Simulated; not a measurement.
## Cd₄TeSe₃: stable or not

The structure comes from a generated guess, relaxed at this level; another structure or a mixture of phases may lie lower.

Level of theory: DFT PBE, scalar-relativistic, plane waves, PAW. The final run on the 8-atom cell used 420 eV, a Γ-centred 6×6×6 mesh, 0.02 eV smearing and no spin polarisation.

```xyz
8
Lattice="6.3023 0.0000 0.0000 0.0000 6.3023 0.0000 0.0000 0.0000 6.3023" Properties=species:S:1:pos:R:3 pbc="T T T"
Cd    4.6738    4.6738    1.6286
Cd    4.6738    1.6286    4.6738
Cd    1.6286    4.6738    4.6738
Cd    1.6286    1.6286    1.6286
Te    0.0000    0.0000    0.0000
Se    0.0000    3.1512    3.1512
Se    3.1512    0.0000    3.1512
Se    3.1512    3.1512    0.0000
```

Formation energies are uncorrected and refer to the elements' standard structures at the same level.

**Question.** These tests were run: energy against the elements; phonons at Γ; elastic tensor. What do they show?

**Answer.**

```json
{"test": "energy against the elements", "result": "−0.580 eV/atom"}
{"test": "phonons at Γ", "result": "lowest optical mode 40 cm⁻¹"}
{"test": "elastic tensor", "result": "least eigenvalue 17 GPa"}
```

It fails none of these tests. Other phases of the system weren't compared here, so this isn't yet thermodynamic stability. Phonons away from Γ weren't computed.

These runs have no spin–orbit coupling, which can matter for Te. The reference forms of Se and Te are held partly by dispersion forces, which this level lacks. The run for the phonons used a 6×6×6 k mesh. The run for the elastic tensor used a 6×6×6 k mesh.

Wall times, where recorded: PBE single point (8 atoms), 2.8 s; PBE cell relaxation (8 atoms), 11 s; PBE elastic-constant run (8 atoms), 5.7 min; PBE phonon run, 7.8 min. They ran on 4 threads of Intel Xeon 6975P-C (Granite Rapids). Launch command: `dft run input.yaml --threads 4 --pin off --max-ram 8192MiB --backend cpu --events-out ev --progress --plain --runs-dir out`. This isn't a like-for-like benchmark. The hosts were shared with other jobs. The program was a development build.
